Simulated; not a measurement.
**Structure optimisation: niobium, A15**

All numbers below come from an electronic-structure code, DFT, PBEsol, plane waves (420 eV) with PAW, scalar-relativistic. The PAW files were generated under PBE, with cores re-solved for the functional.

k-point mesh 5×5×5, Fermi-Dirac smearing 0.1 eV, no spin polarisation. Cell and atoms relax.

Starting structure:

```yaml
crystal:
  lattice:
    - [5.2390584319, 0.0, 0.0]
    - [0.0, 5.2390584319, 0.0]
    - [0.0, 0.0, 5.2390584319]
  atoms:
    - { symbol: Nb, position: [0.0, 0.0, 0.0] }
    - { symbol: Nb, position: [0.5, 0.5, 0.5] }
    - { symbol: Nb, position: [0.25, 0.0, 0.5] }
    - { symbol: Nb, position: [0.75, 0.0, 0.5] }
    - { symbol: Nb, position: [0.5, 0.25, 0.0] }
    - { symbol: Nb, position: [0.5, 0.75, 0.0] }
    - { symbol: Nb, position: [0.0, 0.5, 0.25] }
    - { symbol: Nb, position: [0.0, 0.5, 0.75] }
hamiltonian:
  xc: pbesol
  pseudopotentials:
    kind: paw
    paw:
      Nb: "pseudopotentials/Nb.paw"
basis:
  ecutwfc: 420
  fft_grid_basis: typed
kpoints:
  mp_grid: { grid: [5, 5, 5], shift: [0, 0, 0] }
magnetization:
  spin_polarized: false
scf:
  occupations: { method: fermi_dirac, width: 0.1 }
relax:
  max_steps: 60
  f_tol: 0.01
  cell: {}
```

What cell does the relaxation end in?

Pm-3n with a = 5.239 Å; 17.98 Å³ per atom against 17.98 at the start (0.0 %).

How much energy does the relaxation gain?

0.0 meV per atom.

Path of the relaxation (the plane waves are chosen anew near the end, which can shift the energy a little):

```
step  E − E(final) (meV/atom)  V (Å³/atom)  P (GPa)  max force (eV/Å)
   0                     0.00       17.975    -0.04             0.000
   1                     0.00       17.975    -0.04             0.000
```

The PBEsol relaxation behind this (8 atoms in its input) took 3.4 s of wall time on 4 threads of Arm Neoverse V1, with a peak memory of 0.53 GiB. Launch command: `dft run input.yaml --threads 4 --pin off --max-ram 8192MiB --backend cpu --events-out ev --progress --plain --runs-dir out`. The host was shared with other jobs. The program was a development build.
